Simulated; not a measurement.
Method: PBE, scalar-relativistic; no spin polarisation; PAW, 420 eV, 10×10×10 k-mesh, Gaussian smearing of 0.05 eV. The datasets are the program's generated set soft_2.

The calculation on XSe, where X is one element, gave:

```yaml
Space_group: Fm-3m (No. 225)
Conventional_cell: a = 6.106 Å, b = 6.106 Å, c = 6.106 Å, α = 90.00°, β = 90.00°, γ = 90.00°
Volume: 28.46 Å³/atom
Band_gap: zero (metallic)
Density_of_states_at_the_Fermi_level: 0.77 states/(eV·atom)
Bader_charges: X 1.46; Se -1.46 e
f_electrons_orthogonalised_atomic_orbitals: X 0.25
Formation_energy_from_the_elements_0_K_uncorrected: -1.99 eV/atom
Bulk_modulus_Birch–Murnaghan: 69 GPa
Pressure_derivative_B0′: 4.6
```

Sites: X on 4b, Se on 4a.

**Question.** Which element is X?
A. La
B. Pr
C. Ba
D. Cs

**Answer.** A. X is La, so the compound is LaSe.

The start was a prototype's sites filled with these elements; the Crystallography Open Database holds the compound in this structure.

Spin–orbit coupling, which matters for such heavy elements, is left out. The cell is a metal with an odd number of electrons, and spin polarisation wasn't tried.

Run times: 8 of the runs behind this (PBE single point; inputs of 2 atoms) took 2.6 to 15 s of wall time each (median 3 s), on 2 threads of Arm Neoverse N1. Launch command: `dft run input.yaml --threads 2 --pin off --max-ram 3072MiB --backend cpu --events-out ev --progress --plain --runs-dir out`. The hosts were shared, and the program was a development build.
